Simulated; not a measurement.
Notes on NaAlGe

```xyz
6
Lattice="4.1763 0.0000 0.0000 0.1414 7.3369 0.0000 0.0000 0.0000 14.4136" Properties=species:S:1:pos:R:3 pbc="T T T"
Na    1.0902    2.8064    3.1491
Na    3.1325    4.4731    1.0180
Ge    1.1856    5.7487    3.1596
Ge    3.1608    1.7071    1.1075
Al    3.3038    7.3233    3.1868
Al    0.9814    0.0286    0.9574
```

Method: PBE, no spin polarisation; PAW, plane waves to 420 eV, 4×3×1 (shifted by 0.5, 0, 0 steps) mesh, fermi-dirac occupations (width 0.1 eV), atoms fixed.

Q: Is there a gap?

A: Counting bands on this mesh leaves a gap of 0.22 eV, but it is narrow, so a finer mesh and a narrower smearing would have to settle it.

Q: What is the formation energy?

A: 0.24 eV an atom against the elements' usual phases (free molecules for gases, crystals otherwise, with no correction for O₂ or N₂), so at this geometry it isn't bound against them. Relaxing would lower it.

Q: Where is the largest force?

A: The largest is on Al6: 1.21 eV/Å, components (0.24, 0.60, 1.02). It makes 78° with the line to a nearest neighbour, Ge4 at 2.61 Å.

Origin: a slab in vacuum, so it need not be a known compound. Caveats: the exchange-correlation potential is rough where the density is thin; the k mesh is coarse if the cell is a metal; the gap is not wide against the smearing; stress is the mean over slab and vacuum.

Timing: the run behind this (6 atoms in its input) took 2.3 s (wall time) on 2 threads (processor not recorded). The program was a development build.
